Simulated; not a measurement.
## GdBi (NiAs-type structure)

Level of theory: DFT, PBE, scalar-relativistic, collinear spin; plane waves to 420 eV with PAW datasets, 8×8×6 k-mesh, Gaussian smearing of 0.05 eV; PAW files: the program's generated set soft_2.

```xyz
4
Lattice="4.4932 0.0000 0.0000 -2.2466 3.8912 0.0000 0.0000 0.0000 7.7481" Properties=species:S:1:pos:R:3 pbc="T T T"
Gd    0.0000    0.0000    0.0000
Gd    0.0000    0.0000    3.8740
Bi    0.0000    2.5941    1.9370
Bi    2.2466    1.2971    5.8111
```

This is a trial structure: such lanthanide and actinide compounds mostly take the rock-salt structure.

Magnetic state: ferromagnetic, site spin moments Gd 6.97; Bi -0.06 μB.

Cell and atoms are those of this level's equilibrium.

Path: Γ–M–K–Γ–A–L–H–A | L–M | H–K, with Γ = (0.000, 0.000, 0.000), M = (0.500, 0.000, 0.000), K = (0.333, 0.333, 0.000), A = (0.000, 0.000, 0.500), L = (0.500, 0.000, 0.500), H = (0.333, 0.333, 0.500) in reciprocal vectors of the calculation's cell.

Problem. Is it a metal or an insulator, and if it has a gap, where are the band edges on this path?

Solution. A metal: bands cross the Fermi level.

Levels between -4 and 4 eV from the Fermi level at the path's named points:
| point | spin | below E_F (eV) | above E_F (eV) |
| --- | --- | --- | --- |
| Γ | up | -3.92 -1.41 -1.41 -0.23 | 0.76 1.20 1.20 1.25 1.25 1.38 1.38 2.08 2.94 2.94 3.47 |
| Γ | down | -3.73 -1.17 -1.17 -0.19 -0.07 -0.07 | 0.36 0.42 0.43 0.43 0.43 0.45 0.45 0.47 0.49 0.49 0.52 0.52 1.45 1.72 1.72 1.92 1.92 2.07 2.07 2.44 3.80 3.87 3.87 |
| M | up | -3.73 -2.18 -1.95 -1.55 -1.35 -0.25 -0.18 | 1.42 2.62 2.73 2.75 3.23 3.34 3.52 3.90 |
| M | down | -3.50 -1.96 -1.83 -1.31 -1.30 -0.50 | 0.36 0.38 0.40 0.41 0.41 0.43 0.45 0.46 0.47 0.47 0.49 0.52 0.52 0.58 0.86 2.02 3.48 3.58 3.65 |
| K | up | -3.24 -2.47 -2.47 -1.66 -1.66 -0.97 | 1.50 2.12 2.12 2.19 2.19 2.43 |
| K | down | -2.97 -2.33 -2.33 -1.51 -1.51 -0.77 | 0.39 0.39 0.40 0.41 0.42 0.45 0.45 0.45 0.45 0.46 0.48 0.52 0.54 0.54 2.33 2.84 2.84 2.92 2.92 3.08 |
| A | up | -2.40 -2.40 -0.67 -0.67 -0.67 -0.67 | 1.44 1.44 1.76 1.76 1.76 1.76 |
| A | down | -2.31 -2.31 -0.61 -0.61 -0.61 -0.61 | 0.39 0.39 0.42 0.42 0.46 0.46 0.46 0.46 0.49 0.49 0.59 0.59 0.59 0.59 2.29 2.29 2.50 2.50 2.50 2.50 |
| L | up | -3.21 -3.21 -1.39 -1.39 -0.99 -0.99 | 0.75 0.75 2.94 2.94 3.00 3.00 3.08 3.08 4.00 4.00 |
| L | down | -3.00 -3.00 -1.25 -1.25 -0.92 -0.92 | 0.40 0.40 0.41 0.41 0.42 0.42 0.46 0.46 0.47 0.47 0.51 0.51 0.59 0.59 1.40 1.40 3.48 3.48 3.89 3.89 3.98 3.98 |
| H | up | -2.51 -2.51 -2.31 -2.31 -1.54 -1.54 | 1.38 1.38 2.17 2.17 3.22 3.22 3.38 3.38 |
| H | down | -2.38 -2.38 -2.06 -2.06 -1.40 -1.40 | 0.41 0.41 0.41 0.41 0.42 0.42 0.46 0.46 0.47 0.47 0.47 0.47 0.54 0.54 2.02 2.02 3.04 3.04 |

Formal charges Gd³⁺, Bi³⁻ leave Gd³⁺ with an open 4f⁷ shell. The run still finds no gap: within 0.1 eV of the Fermi level the projected states are 70 % Gd 5d, 28 % Bi 6p. Apart from the f shell, rare-earth antimonides and bismuthides of this kind are mostly semimetals, since the Gd 5d band overlaps the anion's p band.

Run time: 3 min on 2 threads of Arm Neoverse N1, on a shared host, peak memory 1.3 GiB.

Without a U the 4f levels of Gd lie too near the Fermi level, so their share of the states there, and what hangs on it, is overstated. Scalar-relativistic only: spin–orbit splittings of the heavy atoms' levels are missing. The run wasn't fully tested for a lower electronic state. Site moments are of spin, integrated over atomic spheres.
